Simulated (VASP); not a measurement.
Wanted: the native input for a VASP 6.6.1 run.

```
Task                   : band structure
Functional             : r2SCAN
Potentials or basis    : VASP PAW PBE potentials, release 64 (In_d, Sb, As)
Cutoff                 : 520 eV
k mesh                 : 9 × 9 × 9
Occupations            : gaussian, width 0.02 eV
Spin                   : no spin polarisation
Further INCAR settings : ALGO = Normal; EDIFF = 1e-06; NBANDS = 26
```

The structure of In2SbAs lies in POSCAR:

```
In2SbAs                                 
1.0
   -0.0000000000     -3.1691429761     -3.1691429761
   -3.1691429761     -0.0000000000     -3.1691429761
    3.1712536166      3.1712536166     -6.3403966025
  In              Sb              As            
     2     1     1
Direct
     0.6296611806234442    0.6296611806234442    0.1110164581295750
     0.1201381226472733    0.1201381226472733    0.6395856320582707
     0.5005437299980319    0.5005437299980319    0.4983688100059112
     0.9996569667312505    0.9996569667312505    0.0010290998062430
```

The cell comes from a database or a generator and needn't be the stable form of this composition.

The input as run:

INCAR

```
ALGO = Normal
EDIFF = 1E-6
ENCUT = 520
ISIF = 2
ISMEAR = 0
LASPH = T
LCHARG = F
LMIXTAU = T
LREAL = F
LWAVE = F
METAGGA = R2SCAN
NBANDS = 26
NELM = 60
PREC = Accurate
SIGMA = 0.02
```

KPOINTS

```
k-points
0
Gamma
  9 9 9
```

KPOINTS_OPT

```
path GLB1,BZGX,QFP1Z,LP
20
line-mode
reciprocal
 0.0000000000  0.0000000000  0.0000000000  G
 0.0000000000 -0.5000000000  0.0000000000  L

 0.0000000000 -0.5000000000  0.0000000000  L
 0.3749999999 -0.3125000000  0.1875000000  B1

 0.3125000000 -0.3125000000  0.5000000000  B
 0.0000000000  0.0000000000  0.5000000000  Z

 0.0000000000  0.0000000000  0.5000000000  Z
 0.0000000000  0.0000000000  0.0000000000  G

 0.0000000000  0.0000000000  0.0000000000  G
 0.3437500000 -0.3437500000  0.0000000000  X

 0.3437500000 -0.3125000000  0.3437500000  Q
 0.5000000000  0.0000000000  0.5000000000  F

 0.5000000000  0.0000000000  0.5000000000  F
 0.4687500001  0.0000000000  0.6562500000  P1

 0.4687500001  0.0000000000  0.6562500000  P1
 0.0000000000  0.0000000000  0.5000000000  Z

 0.0000000000 -0.5000000000  0.0000000000  L
 0.0000000000 -0.4687500001  0.3437500000  P
```

Potentials or basis: VASP PAW PBE potentials, release 64 (In_d, Sb, As).

Command:

```bash
$ cat potpaw_PBE.64/In_d/POTCAR potpaw_PBE.64/Sb/POTCAR potpaw_PBE.64/As/POTCAR > POTCAR
$ mpirun -np 1 vasp_std > vasp.out
```

It gave:

```
Pressure                : 0.0 GPa
Largest force           : 0.005 eV/Å
Band gap along the path : none (metal or under the smearing width)
```

Caveat: the PAW data sets were made with another functional, which shifts forces and pressure a little; spin-orbit coupling is left out, which moves the levels of the heavy elements.

It took 44 min on 1 thread of Intel(R) Xeon(R) Platinum 8375C CPU @ 2.90GHz (Ice Lake), with other jobs on the host, peak memory 0.58 GiB.
